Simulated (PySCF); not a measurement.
Several orderings of computed values.

Species are written as SMILES; each is one conformer at its optimised geometry, gas phase, non-relativistic unless stated; the electronic structure was computed with PySCF and density fitting.

The conformers computed, where there is a choice (atom-mapped SMILES and torsion angles):
- `[O:1]=[P:2]([OH:3])([OH:4])[OH:5]`: H–O3–P2–O1 18°, H–O4–P2–O1 2°, H–O5–P2–O1 178°
- `[N:1]#[C:2][CH2:3][PH:4][CH:5]1[CH2:6][CH2:7][CH2:8]1`: C2–C3–P4–C5 57°, C3–P4–C5–C6 -174°
- `[NH2:1][Si@@H:2]1[SiH2:3][Si@H:4]([SiH3:5])[S:6]1`: H–N1–Si2–Si3 -88°, H–N1–Si2–Si3 133°
- `[CH3:1][CH2:2][c:3]1[p:4][cH:5][cH:6][n:7]1[CH3:8]`: C1–C2–C3–P4 -89°
- `[CH:1]#[C:2][CH2:3][P@@:4](=[O:5])([OH:6])[C:7]#[CH:8]`: C2–C3–P4–O5 -173°, H–O6–P4–C3 51°
- `[CH2:1]=[C:2]([CH3:3])[Si@H:4]1[O:5][CH:6]=[CH:7][S:8]1`: C1–C2–Si4–O5 -17°
- `[CH2:1]=[CH:2][C:3]1=[C:4]([CH3:5])[P:6]1[NH:7][CH3:8]`: C1–C2–C3–C4 178°, C4–P6–N7–C8 137°
- `[F:1][CH:2]([F:3])[c:4]1[cH:5][s:6][cH:7][n:8]1`: F1–C2–C4–C5 59°
- `[O:1]=[CH:2][c:3]1[s:4][n:5][cH:6][c:7]1[F:8]`: O1–C2–C3–S4 0°

(1) Rank by smallest rotational constant, lowest first (GFN2-xTB).
A. `CC1=CP=CS1`
B. `O=C1C=CC(=O)O1`
C. `N[Si@@H]1[SiH2][Si@H]([SiH3])S1`
D. `OP(=O)(O)O`
E. `C1CCC1PCC#N`

(2) Give the two extremes of that set in cm⁻¹.

(3) Rank by electronic spatial extent ⟨r²⟩ about the centre of nuclear charge, highest first (CAM-B3LYP/def2-SVPD at GFN2-xTB geometries).
A. `O=P(O)(O)O`
B. `N[Si@@H]1[SiH2][Si@H]([SiH3])S1`
C. `C#CC[P@@](=O)(O)C#C`
D. `Cc1sccp1`
E. `CCc1pccn1C`

(4) Give the two extremes of that set in Å².

(5) Rank by lowest singlet excitation, lowest first (TDDFT CAM-B3LYP/def2-SVPD at GFN2-xTB geometries).
A. `C#CC[P@@](=O)(O)C#C`
B. `c1n[nH]cp1`
C. `FC(F)c1cscn1`
D. `C=CC1=C(C)P1NC`
E. `Cc1cpcs1`
F. `O=Cc1sncc1F`
G. `C=C(C)[Si@H]1OC=CS1`
H. `N#CCPC1CCC1`

(6) Give the two extremes of that set as wavelengths.

(7) Rank by lowest triplet excitation (Tamm–Dancoff), lowest first (TDA CAM-B3LYP/def2-SVPD at GFN2-xTB geometries).
A. `N#CCPC1CCC1`
B. `Cc1cpcs1`
C. `O=C1C=CC(=O)O1`
D. `C=C(C)[Si@H]1OC=CS1`

(8) By how much do the two ends of that ranking differ?

(9) Rank by static isotropic polarisability, lowest first (CAM-B3LYP/def2-SVPD at GFN2-xTB geometries).
A. `FC(F)C1=CSC=N1`
B. `[SiH2]1[Si@@H](N)S[Si@H]1[SiH3]`
C. `O=P(O)(O)O`
D. `O=Cc1sncc1F`
E. `O=C1C=CC(=O)O1`
F. `Cc1cpcs1`
G. `N#CCPC1CCC1`
H. `C=CC1=C(C)P1NC`

(10) By how much do the two ends of that ranking differ?

(11) Rank by HOMO–LUMO gap, lowest first (CAM-B3LYP/def2-SVPD at GFN2-xTB geometries).
A. `N#CCPC1CCC1`
B. `C=CC1=C(C)P1NC`
C. `s1cpcc1C`
D. `C1=NNC=P1`
E. `C#CC[P@@](=O)(O)C#C`
F. `N[Si@@H]1[SiH2][Si@H]([SiH3])S1`

Answers

(1) C (0.705 GHz), E (0.921 GHz), A (1.484 GHz), B (1.827 GHz), D (4.364 GHz).

(2) `N[Si@@H]1[SiH2][Si@H]([SiH3])S1`: 0.0235 cm⁻¹; `O=P(O)(O)O`: 0.1456 cm⁻¹.

(3) B (1800 bohr²), E (1140 bohr²), C (1058 bohr²), D (758 bohr²), A (402 bohr²).

(4) `O=P(O)(O)O`: 113 Å²; `N[Si@@H]1[SiH2][Si@H]([SiH3])S1`: 504 Å².

(5) F (3.74 eV), D (4.27 eV), G (4.64 eV), E (4.88 eV), C (5.60 eV), B (5.79 eV), A (6.13 eV), H (6.46 eV).

(6) `O=Cc1sncc1F`: 331 nm; `N#CCPC1CCC1`: 192 nm.

(7) B (2.96 eV), C (3.62 eV), D (3.82 eV), A (5.31 eV).

(8) By 2.35 eV, between `N#CCPC1CCC1` and `Cc1cpcs1`.

(9) C (36.9 au), E (53.3 au), A (69.8 au), D (73.0 au), F (87.0 au), G (95.8 au), H (109.2 au), B (141.8 au).

(10) By 104.9 au, between `N[Si@@H]1[SiH2][Si@H]([SiH3])S1` and `O=P(O)(O)O`.

(11) B (7.35 eV), C (7.62 eV), F (7.93 eV), D (8.76 eV), A (9.66 eV), E (10.01 eV).

Cost: 13 timed runs behind this (TDDFT CAM-B3LYP/def2-SVPD; inputs of 8 to 18 atoms) took 7.3 s to 5.4 min of wall time each (median 45 s), on one thread of various Arm Neoverse and Intel Xeon processors (where recorded). Some hosts were shared, so the times are rough.
